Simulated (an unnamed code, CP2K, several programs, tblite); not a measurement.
Energy against volume for an ordered 4-atom cell of BiB2As on the zincblende lattice (P-4m2), at fixed shape and fractional coordinates, computed by several methods (PBE and r2SCAN, where shown, with plane waves in the unnamed code); the cell shown is that of r2SCAN. With free coordinates or axes held, a curve is too stiff, and on another method's shape its minimum isn't the method's own volume. It is tetragonal, P-4m2 (No. 115); conventional cell a = 3.614 Å, c = 5.173 Å, 16.90 Å³ an atom. As is surrounded by 4 B at 2.13 Å; B is surrounded by 2 As at 2.13 Å and 2 Bi at 2.32 Å; Bi is surrounded by 4 B at 2.32 Å. The calculation is spin-unpolarised, and the structure need not be a phase that has been made. Energies count from each curve's lowest point; fits are third-order Birch-Murnaghan.

Space group P-4m2 (No. 115). a = 3.614 Å, b = 3.614 Å, c = 5.173 Å, α = 90.00°, β = 90.00°, γ = 90.00°
```json
{"atom": "As", "site": "1a", "symmetry": "-4m2", "x": "0.0000", "y": "0.0000", "z": "0.0000"}
{"atom": "B", "site": "2g", "symmetry": "2mm.", "x": "0.0000", "y": "0.5000", "z": "0.7808"}
{"atom": "Bi", "site": "1c", "symmetry": "-4m2", "x": "0.5000", "y": "0.5000", "z": "0.5000"}
```

GFN1-xTB (tblite), on the shape of the cell shown, as a cluster of 72 atoms at the zone centre:
```csv
V (Å³/atom),E (meV/atom)
14.868,28.62
15.882,0.00
16.896,23.06
17.909,80.70
18.923,147.78
```
The points scatter about the fit by more than 0.3 meV an atom, so no fit is quoted.

**Question.** PBE/DZVP (CP2K), on the shape of the cell shown, gives
```tsv
V (Å³/atom)	E (meV/atom)
14.868	135.75
15.882	39.81
16.896	0.00
17.909	1.26
18.923	32.53
```
What equilibrium volume and bulk modulus follow?

**Answer.** V₀ = 17.35 Å³ an atom and B₀ = 96 GPa.

**Question.** GFN2-xTB (tblite), on the shape of the cell shown, as a cluster of 72 atoms at the zone centre, gives

| V (Å³/atom) | E (meV/atom) |
| --- | --- |
| 14.868 | 110.85 |
| 15.882 | 27.97 |
| 16.896 | 0.00 |
| 17.909 | 10.69 |
| 18.923 | 51.26 |

What equilibrium volume and bulk modulus follow?

**Answer.** V₀ = 17.07 Å³ an atom and B₀ = 99 GPa.

PBE, on the shape of its own relaxed cell:

| V (Å³/atom) | E (meV/atom) |
| --- | --- |
| 16.137 | 21.25 |
| 16.652 | 5.04 |
| 17.167 | 0.00 |
| 17.682 | 4.48 |
| 18.197 | 17.05 |

V₀ = 17.17 Å³ an atom and B₀ = 98 GPa.

**Question.** r2SCAN, on the shape of its own relaxed cell, gives
```
V (Å³/atom)  E (meV/atom)
     15.882         22.50
     16.389          5.32
     16.896          0.00
     17.403          4.79
     17.909         18.18
```
What equilibrium volume and bulk modulus follow?

**Answer.** V₀ = 16.90 Å³ an atom and B₀ = 106 GPa.

Wall-clock times, where recorded: PBE single point in the unnamed code (5 runs, 4 atoms), 2.4 to 2.9 s each on 2 threads; r2SCAN single point in the unnamed code (5 runs, 4 atoms), 5.9 to 6.8 s each on 2 threads. They ran on Arm Neoverse V1. The times give a sense of scale, and aren't a controlled comparison. The hosts were shared, so the times are rough. The unnamed code was a development build.
